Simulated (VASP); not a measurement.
Crystal: HgS.

```
Hg S
1.0
     0.00000    2.48005    2.48005
     2.48005    0.00000    2.48005
     2.48005    2.48005    0.00000
Hg S
1 1
Direct
  0.00000 0.00000 0.00000
  0.50000 0.50000 0.50000
```

The cell was built by a generator and needn't be a form met in nature.

```yaml
Program: VASP 6.6.1
Task: relaxation of cell and atoms
Functional: PBE
Potentials_or_basis: VASP PAW PBE potentials, release 64 (Hg, S)
Cutoff: 600 eV
k_mesh: 8 × 8 × 8
Occupations: fermi-dirac, width 0.02 eV
Spin: no spin polarisation
```

At the start: pressure 57.0 GPa; volume 15.25 Å³/atom.

Task: Where does the relaxation end?

Result: Over 21 steps the energy falls by 800.1 meV/atom and the volume is 21.64 Å³/atom (+41.8 %); space group Fm-3m (No. 225, to 0.05 Å).

The path:
```tsv
step	energy change (eV)	largest force (eV/Å)	pressure (GPa)	volume (Å³)
1	0.0000	0.0000	57.00	30.51
2	-0.8454	0.0000	-9.29	61.29
3	-1.5994	0.0000	-0.63	43.68
4	-1.6001	0.0000	-0.16	43.39
5	-1.6001	0.0000	0.29	43.10
6	-1.6001	0.0000	0.28	43.10
7	-1.6001	0.0000	0.26	43.11
8	-1.6001	0.0000	0.26	43.11
9	-1.6001	0.0000	0.26	43.11
10	-1.6001	0.0000	0.26	43.11
11	-1.6001	0.0000	0.26	43.11
12	-1.6001	0.0000	0.26	43.11
13	-1.6001	0.0000	0.26	43.11
14	-1.6001	0.0000	0.27	43.11
15	-1.6001	0.0000	0.28	43.12
16	-1.6001	0.0000	0.24	43.12
17	-1.6001	0.0000	0.22	43.14
18	-1.6001	0.0000	0.15	43.17
19	-1.6002	0.0000	0.07	43.23
20	-1.6002	0.0000	-0.12	43.34
21	-1.6002	0.0000	0.02	43.27
```

Final structure:
```
Hg S
1.0
     0.00000    2.78648    2.78648
     2.78648    0.00000    2.78648
     2.78648    2.78648    0.00000
Hg S
1 1
Direct
  0.00000 0.00000 0.00000
  0.50000 0.50000 0.50000
```

Caveat: the volume moved by over 15 % at a fixed basis, so the end points are rough.

Run time: the PBE cell relaxation behind this (2 atoms in its input) needed 74 s of wall time on one MPI rank of Intel Xeon Platinum 8488C (Sapphire Rapids). The command was `mpirun -np 1 vasp_std > vasp.out`. The host was shared, so the time is rough.
